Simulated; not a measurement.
Method: DFT PBE, scalar-relativistic, plane waves, PAW. All cells share a 420 eV cutoff and Γ-centred k meshes spaced about 0.3 Å⁻¹ or finer (0.25 for metals, 2π included). Collinear spin where magnetic atoms keep a moment.

These are static total energies at zero pressure.

Compare these two cells of Sc5Mo, each relaxed at this level.

A. (no moments)

```
CELL_PARAMETERS angstrom
3.20737 0.00000 0.00000
-1.60368 2.77766 0.00000
0.00000 0.00000 15.17799
ATOMIC_POSITIONS crystal
Sc 0.66667 0.33333 0.85362
Sc 0.00000 0.00000 0.67246
Sc 0.66667 0.33333 0.50000
Sc 0.00000 0.00000 0.32754
Sc 0.66667 0.33333 0.14638
Mo 0.00000 0.00000 0.00000
```

B. (ferromagnetic moments up to 0.3 μB)

```
CELL_PARAMETERS angstrom
4.95665 0.00000 0.00000
-2.47833 4.29259 0.00000
0.00000 0.00000 6.06177
ATOMIC_POSITIONS crystal
Sc 0.66667 0.33333 0.73572
Sc 0.00000 0.00000 0.00000
Sc 0.66667 0.33333 0.26428
Sc 0.33333 0.66667 0.26428
Sc 0.33333 0.66667 0.73572
Mo 0.00000 0.00000 0.50000
```

**Question.** Which form is favoured at zero pressure, and by what margin per atom?

**Answer.** A is lower, by 9 meV/atom. A has Sc and Mo ordered on hcp sites, space group P-6m2 (No. 187), 22.5 Å³/atom and no gap on its mesh; B has space group P6/mmm (No. 191), 21.5 Å³/atom and no gap. Counting all near atoms (those within 1.25 times the shortest distance at each site; a plus sign parts nearer from farther groups; a slash parts the counts of unlike sites), A has Sc 12/3+9, Mo 6+6 and B has Sc 4+7/14, Mo 14. Their magnetic states differ too. The lower one is the more open, so pressure narrows the difference. Even the lower one lies +0.17 eV/atom against the reference forms of the elements (uncorrected), so neither is stable at this level. Both come from trial cells of a structure search, whose lowest cell (P4/nmm, 22.9 Å³/atom) lies 132 meV/atom below the lower of the two.

For metals, differences of a few meV/atom aren't resolved. A magnetic state wasn't ruled out in cells without spin, among them P-6m2. The magnetic state reached may not be the lowest. Cells relaxed within their symmetry can be saddle points. Some types were kept out of the candidates beforehand, so the set may lack a known form.

Wall-clock times, where recorded: PBE single point (6 atoms), 39 s; PBE cell relaxation (3 runs, 6 to 12 atoms), 3.2 to 11 min each. They ran on one thread of Intel Xeon at 2.5 GHz (Skylake/Cascade Lake). Launch command: `dft run input.yaml --threads 1 --pin off --max-ram 2560MiB --backend cpu --events-out ev --progress --plain --runs-dir out`. Each time covers all that its run computed. The hosts were shared, and the program was a development build.
